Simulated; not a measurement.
## Energy, volume and coordination in LiBe4

The calculation used DFT PBE, scalar-relativistic, plane waves, PAW. Settings: cutoff 420 eV, Γ-centred meshes spaced at most about 0.3 Å⁻¹, and about 0.25 Å⁻¹ or finer for metals (2π included), Gaussian smearing. No spin polarisation.

These are static total energies at zero pressure. Rows are sorted by volume; energies count from the lowest form computed. Coordination counts all near atoms (those within 1.25 times the shortest distance at each site; a plus sign parts nearer from farther groups; a slash parts the counts of unlike sites).

| row | form | source | atoms | coordination | V (Å³/atom) | gap on mesh (eV) | ΔE (meV/atom) |
| --- | --- | --- | --- | --- | --- | --- | --- |
| 1 | R-3m | invented | 5 | Li 8+6, Be 8+3/8+6 | 8.6 | 0 | 0 |
| 2 | R-3m | invented | 10 | Li 14, Be 11/14 | 8.7 | 0 | 4 |
| 3 | Fmmm | invented | 5 | Li 4+10, Be 6+6/8+6 | 8.8 | 0 | ? |
| 4 | R-3m | invented | 5 | Li 12, Be 12 | 8.8 | 0 | 45 |
| 5 | I4/m | invented | 5 | Li 12, Be 12 | 8.8 | 0 | 49 |
| 6 | I4/mmm | invented | 5 | Li 12+2, Be 4+9/8+5 | 9.0 | 0 | 21 |

The cell of row 3:

```
Li Be
1.0
     0.00000    1.78745    9.41916
     1.30284    0.00000    9.41916
     1.30284    1.78745    0.00000
Li Be
1 4
Direct
  0.00000 0.00000 0.00000
  0.39002 0.39002 0.60998
  0.79670 0.79670 0.20330
  0.20330 0.20330 0.79670
  0.60998 0.60998 0.39002
```

Question: Estimate the missing energy, and say where the row ranks.

Answer: 35 meV/atom, which puts it above row 6 and below row 4. Counting all near atoms, row 3 has Li 4+10, Be 6+6/8+6 and the lowest form (row 1) has Li 8+6, Be 8+3/8+6.

An observed structure of this formula, if there is one, may be missing.

The k mesh leaves some 4 meV/atom of noise in the energy of each metallic cell. Cells relaxed within their symmetry can be saddle points. Some types were kept out of the candidates beforehand, so the set may lack a known form.
